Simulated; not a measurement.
Tubes are rolled from the relaxed SiC monolayer (P-6m2, bond 1.79 Å, gap on the mesh 2.54 eV), with Si inside where it is buckled; atoms and period are relaxed, and energies count from the flat sheet.

The calculation used an electronic-structure code, DFT PBE, scalar-relativistic, plane waves, PAW.

Cutoff 420 eV; k points 1×1×15 on the computed 20-atom cell (Γ-centred); Gaussian smearing, width 0.05 eV; no spin polarisation.

Start ((5,5)):

```
Si C
1.0
    16.80000    0.00000    0.00000
     0.00000   17.30000    0.00000
     0.00000    0.00000    3.09660
Si C
10 10
Direct
  0.74850 0.55129 0.50000
  0.67000 0.68334 0.00000
  0.52656 0.74536 0.50000
  0.37297 0.71366 0.00000
  0.26791 0.60035 0.50000
  0.25150 0.44871 0.00000
  0.33000 0.31666 0.50000
  0.47344 0.25464 0.00000
  0.62703 0.28634 0.50000
  0.73209 0.39965 0.00000
  0.73209 0.60035 0.00000
  0.62703 0.71366 0.50000
  0.47344 0.74536 0.00000
  0.33000 0.68334 0.50000
  0.25150 0.55129 0.00000
  0.26791 0.39965 0.50000
  0.37297 0.28634 0.00000
  0.52656 0.25464 0.50000
  0.67000 0.31666 0.00000
  0.74850 0.44871 0.50000
```

Relax it.

The free energy falls by 14 meV/atom.

```
excess energy (meV/atom)                              : 79.5
period (Å)                                            : 3.098
mean diameter (Å)                                     : 8.58
gap on the mesh (eV)                                  : 2.21
highest filled level or Fermi level under vacuum (eV) : 5.17
```

Relaxed structure:
```xyz
20
Lattice="16.8000 0.0000 0.0000 0.0000 17.3000 0.0000 0.0000 0.0000 3.0979" Properties=species:S:1:pos:R:3 pbc="T T T"
Si   12.5474    9.5301    1.5490
Si   11.2379   11.7995    0.0000
Si    8.8445   12.8657    1.5490
Si    6.2815   12.3218    0.0000
Si    4.5274   10.3755    1.5490
Si    4.2526    7.7699    0.0000
Si    5.5621    5.5005    1.5490
Si    7.9555    4.4343    0.0000
Si   10.5185    4.9782    1.5490
Si   12.2726    6.9245    0.0000
C    12.3645   10.4121    0.0000
C    10.5714   12.4055    1.5490
C     7.9492   12.9644    0.0000
C     5.4992   11.8754    1.5490
C     4.1568    9.5545    0.0000
C     4.4355    6.8879    1.5490
C     6.2286    4.8945    0.0000
C     8.8508    4.3356    1.5490
C    11.3008    5.4246    0.0000
C    12.6432    7.7455    1.5490
```

The gap is read on a mesh, which can miss the band edges, so it can be too wide.

Time: 2.2 min on 4 threads of Intel(R) Xeon(R) Processor @ 2.50GHz (Skylake/Cascade Lake), on a shared host, peak memory 2 GiB.